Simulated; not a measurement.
Method: r2SCAN, no spin polarisation; PAW, plane waves to 500 eV, 7×3×4 Γ-centred mesh, gaussian occupations (width 0.0358 eV), atoms fixed.

Computed maps in the lattice plane spanned by a (left to right, 4.08 Å, 12 points from zero) and c (bottom to top, 6.64 Å, 20 points from zero), 107° apart, at height 0.151 along b. The fields are smooth PAW ones with compensation charges, not the true ones near nuclei.

Valence density. Digits on a logarithmic scale: 0 up to 0.03 e/Å³, each further digit a factor of 1.6, 9 from 1.3 e/Å³ up:
```
555544444445
556666544445
578887543344
689997643335
799997542235
899997532346
899975433456
777754455666
665544678876
543346899996
432358999996
322369999996
222469999975
222468999853
223456777532
233344554322
333333322222
444322212234
554322222345
554333233445
```

ELF. Ten even steps from '0' (0.04) to '9' (0.83):
```
223444211112
257777421011
588888621012
886589730014
972279720027
973488500038
998896100138
999861022225
577411244422
221013566642
100024678753
100135688653
000135676642
000224566431
000123444310
000112322100
000001100000
111000000001
221000000012
222111111012
```

The cell is HgAu2Se2. Which atoms lie within 0.2 Å of this plane, and where (fractions of a and c)?

Au at (0.63, 0.41), Se at (0.20, 0.73). The whole cell:
```xyz
10
Lattice="4.0776 0.0000 0.0000 0.0000 8.0807 0.0000 -1.9557 0.0000 6.3491" Properties=species:S:1:pos:R:3 pbc="T T T"
Au    1.7696    1.2210    2.5911
Au    1.3302    5.2614    0.5835
Au    0.3524    6.8597    3.7580
Au    0.7917    2.8194    5.7656
Hg    0.0000    0.0000    0.0000
Hg   -0.9778    4.0404    3.1746
Se    0.3640    2.9939    1.4844
Se    2.7358    7.0343    1.6901
Se    1.7580    5.0868    4.8647
Se   -0.6138    1.0465    4.6590
```

Origin: a known structure type with other elements, at an estimated volume, so it need not be a known compound.

Time and hardware: the run behind this (10 atoms in its input) took 2.5 min of wall time on one thread (processor not recorded). The program was a development build.
